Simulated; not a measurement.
All cells below were computed with r2SCAN (plane-wave PAW, no spin polarisation, atoms fixed as given).

Question: Rank them by the largest positive Bader charge, smallest first.
A.
GaCuP (500 eV, 10×10×6 mesh on the cell that ran, as a rule the primitive one, fermi-dirac 0.1 eV)
```
P Cu Ga
1.0
     1.86286    3.22658    0.00000
    -1.86286    3.22658    0.00000
     0.00000    0.00000    6.04119
P Cu Ga
1 1 1
Direct
  0.33330 0.33340 0.22600
  0.33330 0.33340 0.63100
  0.00000 0.00000 0.00000
```
B.
SrTl3 (500 eV, 7×7×7 mesh on the cell that ran, as a rule the primitive one, fermi-dirac 0.0742 eV)
```
Sr Tl
1.0
     4.89944    0.00000    0.00000
     0.00000    4.89944    0.00000
     0.00000    0.00000    4.95766
Sr Tl
1 3
Direct
  0.00000 0.00000 0.00000
  0.50000 0.50000 0.00000
  0.00000 0.50000 0.50000
  0.50000 0.00000 0.50000
```
C.
Cs2MoAuCl6 (500 eV, 6×6×6 mesh on the cell that ran, as a rule the primitive one, fermi-dirac 0.0151 eV)
```
Cs Mo Cl Au
1.0
     0.00000    5.19320    5.19320
     5.19320    0.00000    5.19320
     5.19320    5.19320    0.00000
Cs Mo Cl Au
2 1 6 1
Cartesian
  7.7898 7.7898 7.7898
  2.5966 2.5966 2.5966
  5.1932 5.1932 5.1932
  7.6344 5.1932 5.1932
  5.1932 7.6344 5.1932
  2.7520 5.1932 5.1932
  5.1932 2.7520 5.1932
  5.1932 5.1932 7.6344
  5.1932 5.1932 2.7520
  0.0000 0.0000 0.0000
```

Answer: A (+0.41 e), B (+1.31 e), C (+1.60 e).

Origins: SrTl3, a known structure type with other elements, at an estimated volume; GaCuP, a known structure type with other elements, at an estimated volume; Cs2MoAuCl6, a known structure type with other elements, at an estimated volume. Caveats for one or more cells: many states at the Fermi level without spin polarisation, so a magnetic state may lie lower; correlation that this level lacks may open a gap in such a compound.

Timing: 3 timed runs behind this (inputs of 3 to 10 atoms) took 88 s to 4.6 min of wall time each, on one thread (processor not recorded). The program was a development build.
